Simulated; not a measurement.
Method: DFT PBE, scalar-relativistic, plane waves, PAW. All cells share a 420 eV cutoff and Γ-centred k meshes spaced about 0.3 Å⁻¹ or finer (0.25 for metals, 2π included). No spin polarisation.

A search over trial structures of Zn4O gave this relaxed cell.

```xyz
5
Lattice="3.0397 0.0000 0.0000 -1.5199 2.6325 0.0000 0.0000 0.0000 9.0371" Properties=species:S:1:pos:R:3 pbc="T T T"
Zn    0.0000    0.0000    0.1698
Zn    0.0000    1.7550    6.3255
Zn    1.5199    0.8775    4.1877
Zn    0.0000    1.7550    2.1355
O     0.0000    0.0000    7.2845
```

Question: Does it survive phonon and random-displacement tests?

Answer: As far as tested, yes. The phonons on a 3×3×1 q mesh of the computed 5-atom cell show no imaginary mode. (Phonon run: 12×12×4 k mesh, Gaussian smearing of 0.10 eV.) After random moves of the atoms it relaxes back. The optical modes at Γ run from 60 to 493 cm⁻¹. Zn on its first site has 1 O at 1.92 Å, 3 Zn at 2.64 Å and 6 Zn at 3.04 Å; around Zn on its second site lie 3 O at 2.00 Å, 3 Zn at 2.77 Å and 6 Zn at 3.04 Å; Zn on its third site is surrounded by 6 Zn at 2.70–2.77 Å and 6 Zn at 3.04 Å; O is surrounded by 4 Zn at 1.92–2.00 Å; 1 more site not described.

Phonons of metals hang on the k mesh and the smearing.

Wall time of the runs, where recorded: PBE cell relaxation (5 atoms), 69 s on one thread; PBE phonon run, 6.6 min on 3 threads. They ran on Intel Xeon 6975P-C (Granite Rapids). This isn't a like-for-like benchmark. The hosts were shared, so the times are rough. The program was a development build.
